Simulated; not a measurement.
Theory: DFT PBE, scalar-relativistic, plane waves, PAW. Settings: cutoff 420 eV, Γ-centred meshes spaced at most about 0.3 Å⁻¹, and about 0.25 Å⁻¹ or finer for metals (2π included), Gaussian smearing. Spin is collinear.

Each guess is relaxed in cell and atoms at zero pressure, on a coarse mesh first where it starts far from rest and then on a converged one. The steps can't lower the symmetry of the start, but it can rise. Energies are static (0 K, no zero-point motion).

Two unrelaxed guesses for Co₃Si₄Ru:

A. (collinear spin from parallel moments)

Space group P4/mmm (No. 123). a = 2.977 Å, b = 2.977 Å, c = 11.908 Å, α = 90.00°, β = 90.00°, γ = 90.00°
| atom | site | symmetry | x | y | z |
| --- | --- | --- | --- | --- | --- |
| Co | 1a | 4/mmm | 0.0000 | 0.0000 | 0.0000 |
| Co | 2g | 4mm | 0.0000 | 0.0000 | 0.2500 |
| Si | 2h | 4mm | 0.5000 | 0.5000 | 0.1250 |
| Si | 2h | 4mm | 0.5000 | 0.5000 | 0.3750 |
| Ru | 1b | 4/mmm | 0.0000 | 0.0000 | 0.5000 |

B. (collinear spin from parallel moments)

Space group Im-3m (No. 229). a = 5.954 Å, b = 5.954 Å, c = 5.954 Å, α = 90.00°, β = 90.00°, γ = 90.00°
```csv
atom,site,symmetry,x,y,z
Co,6b,4/mm.m,0.0000,0.5000,0.0000
Si,8c,.-3m,0.2500,0.7500,0.2500
Ru,2a,m-3m,0.0000,0.0000,0.0000
```

Question: Where do they end, and which end is lower?

Answer: A ends lower, by 40 meV/atom. A: P4/mmm at 13.2 Å³/atom → P4/mmm at 11.3 Å³/atom; B: Im-3m at 13.2 Å³/atom → Im-3m at 11.4 Å³/atom. Counting Si atoms around Co and Ru (those within 1.25 times the shortest such distance or 1.15 times the sum of covalent radii, 1.27 where that leaves under three), the end of A and the end of B both have Co 8, Ru 8. End of A. Conventional cell: a = 2.864 Å, c = 11.000 Å. Around Si on its first site lie 4 Co at 2.42 Å, 4 Ru at 2.52 Å, 1 Si at 2.66 Å and 5 Si at 2.86–3.00 Å; Ru has 8 Si at 2.52 Å, 2 Co at 2.82 Å and 4 Ru at 2.86 Å; Co on a site of symmetry 4mm has 8 Si at 2.42–2.43 Å, 1 Co at 2.68 Å, 1 Ru at 2.82 Å and 4 Co at 2.86 Å; 2 more sites not described. End of B. Conventional cell: a = 5.679 Å. Si has 2 Ru at 2.46 Å, 6 Co at 2.46 Å and 6 Si at 2.84 Å; Co is surrounded by 8 Si at 2.46 Å, 2 Ru at 2.84 Å and 4 Co at 2.84 Å; around Ru lie 8 Si at 2.46 Å and 6 Co at 2.84 Å.

Ends held by symmetry can be saddle points. Another magnetic order may lie lower.
